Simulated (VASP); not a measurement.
# TlI in VASP: one cell, several levels of theory

One table from this session's results is given with a row withheld; the runs are named, their logs left out.

Code: VASP 6.6.1. PAW datasets, plane waves. The calculation is spin-unpolarised, and the structure need not be a phase that has been made.

## The system as given

The cell comes from an earlier relaxation with r2SCAN in another program.

The symmetry is F-43m (No. 216, cubic); a = 7.887 Å in the conventional setting, 61.32 Å³ an atom. Near Tl stand 4 I at 3.42 Å; near I stand 4 Tl at 3.42 Å.

Structure file:

Space group F-43m (No. 216). a = 7.887 Å, b = 7.887 Å, c = 7.887 Å, α = 90.00°, β = 90.00°, γ = 90.00°
```csv
atom,site,symmetry,x,y,z
Tl,4a,-43m,0.0000,0.0000,0.0000
I,4d,-43m,0.2500,0.2500,0.7500
```

The first run:

INCAR

```
ENCUT = 520.000000
SIGMA = 0.020000
EDIFF = 1.00e-07
GGA = PE
PREC = Accurate
IBRION = -1
ISIF = 2
ISMEAR = -1
NBANDS = 17
NELM = 120
NSW = 0
LASPH = .TRUE.
LCHARG = .TRUE.
LELF = .TRUE.
LWAVE = .FALSE.
LREAL = .FALSE.
```

KPOINTS

```
KPOINTS created by Atomic Simulation Environment
0
Gamma
6 6 6
0 0 0
```

KPOINTS_OPT

```
special points
6
Reciprocal
0.0000000000 0.0000000000 0.0000000000 1
0.5000000000 0.0000000000 0.5000000000 1
0.5000000000 0.2500000000 0.7500000000 1
0.3750000000 0.3750000000 0.7500000000 1
0.5000000000 0.5000000000 0.5000000000 1
0.6250000000 0.2500000000 0.6250000000 1
```

POSCAR

```
Tl I
 1.0000000000000000
     0.0000000000000000    3.9433031056402070    3.9433031056402070
     3.9433031056402070   -0.0000000000000000    3.9433031056402070
     3.9433031056402070    3.9433031056402070   -0.0000000000000000
 Tl  I
   1   1
Cartesian
 -0.0000000000000000  0.0000000000000000 -0.0000000000000000
  1.9716515528201033  1.9716515528201033  1.9716515528201033
```

Potentials: the recommended PBE PAW datasets, 20 valence electrons in the neutral cell.

Run with:

```bash
$ mpirun -np 1 vasp_std
```

Steps of the session up to this table: PBE at this geometry; Single point with r2SCAN; LDA; PBEsol; PBE+SOC at this geometry.

One table of the session follows, with a row left open; its other results are not shown here.

| level | gap (eV) | pressure (GPa) | unnamed code: gap (eV) | unnamed code: pressure (GPa) |
| --- | --- | --- | --- | --- |
| PBE | 2.63 | 0.20 | 2.63 | 0.23 |
| r2SCAN | 2.95 | -0.01 | 2.95 | 0.00 |
| LDA | 2.43 | -1.24 | 2.45 | -1.25 |
| PBEsol | ? | ? | ? | ? |
| PBE+SOC | 2.26 | 0.11 | 2.22 | 0.10 |

Q: Estimate the row for PBEsol from the others.

The run gave: gap (eV): 2.60; pressure (GPa): -0.57; the unnamed code: gap (eV): 2.60; the unnamed code: pressure (GPa): -0.55. In the column «gap (eV)» it lies between LDA (2.43) and PBE (2.63).

**Reading.** The gap spans 2.26 eV (PBE+SOC) to 2.95 eV (r2SCAN). Spin-orbit coupling changes the PBE gap by -0.37 eV. Leaving spin-orbit runs aside: The pressure is highest with PBE (0.2 GPa) and lowest with LDA (-1.2 GPa), which orders the cells that they would relax to. The two programs agree on the gap within 0.05 eV, far less than the spread between functionals. Each program uses its own PAW datasets and cutoff. VASP's cell holds 20 valence electrons and the unnamed code's 30. LDA means the Perdew–Zunger form in VASP and the Perdew–Wang form in the unnamed code.

Run times: 5 timed runs behind this (inputs of 2 atoms) took 50 s to 5.3 min of wall time each (median 60 s), on one MPI rank of Intel Xeon Platinum 8488C. For example: PBE single point, 50 s; LDA single point, 51 s; PBEsol single point, 60 s; r2SCAN single point, 2.3 min. Launch command of the longest: `mpirun -np 1 vasp_ncl`. Each time covers all that its run computed. The hosts were shared with other jobs, which can slow a run.
